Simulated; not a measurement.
The system is SnS.

```
Sn S
1.0
     3.66318    0.00000    0.00000
     0.00000    3.66318    0.00000
     0.00000    0.00000    3.66318
Sn S
1 1
Direct
  0.00000 0.00000 0.00000
  0.50000 0.50000 0.50000
```

The cell was built by a generator and needn't be a form met in nature.

| Quantity | Value |
| --- | --- |
| Program | unnamed code |
| Task | relaxation of cell and atoms |
| Functional | PBE |
| Potentials or basis | built-in PAW |
| Cutoff | 420 eV (not typed: the program's choice for these potentials) |
| k mesh | 7 × 7 × 7 |
| Occupations | fermi-dirac, width 0.05 eV |
| Spin | no spin polarisation |

At the start: volume 24.58 Å³/atom.

Problem. Where does the relaxation end?

Solution. It ends after 5 steps and the volume is 22.44 Å³/atom (-8.7 %); space group Pm-3m (No. 221, to 0.05 Å).

The path:
| step | energy change (eV) | largest force (eV/Å) | volume (Å³) |
| --- | --- | --- | --- |
| 1 | 0.0000 | 0.0000 | 49.16 |
| 2 | -0.0653 | 0.0000 | 44.20 |
| 3 | -0.0671 | 0.0000 | 44.98 |
| 4 | -0.0672 | 0.0000 | 44.87 |
| 5 | -0.0666 | 0.0000 | 44.87 |

Final structure:
```
Sn S
1.0
     3.55355    0.00000    0.00000
     0.00000    3.55355    0.00000
     0.00000    0.00000    3.55355
Sn S
1 1
Direct
  0.00000 0.00000 0.00000
  0.50000 0.50000 0.50000
```

Caveat: the plane-wave basis is chosen anew once the cell has moved, so the energies of steps on either side of that aren't comparable.

Time and hardware: the PBE cell relaxation behind this (2 atoms in its input) took 3.4 s (wall time) on 2 threads of Arm Neoverse V1, with a peak memory of 0.3 GiB. The command was `dft run input.yaml --threads 2 --pin off --max-ram 5632MiB --backend cpu --events-out ev --progress --plain --runs-dir out`. The host was shared, so the time is rough. The program was a development build.
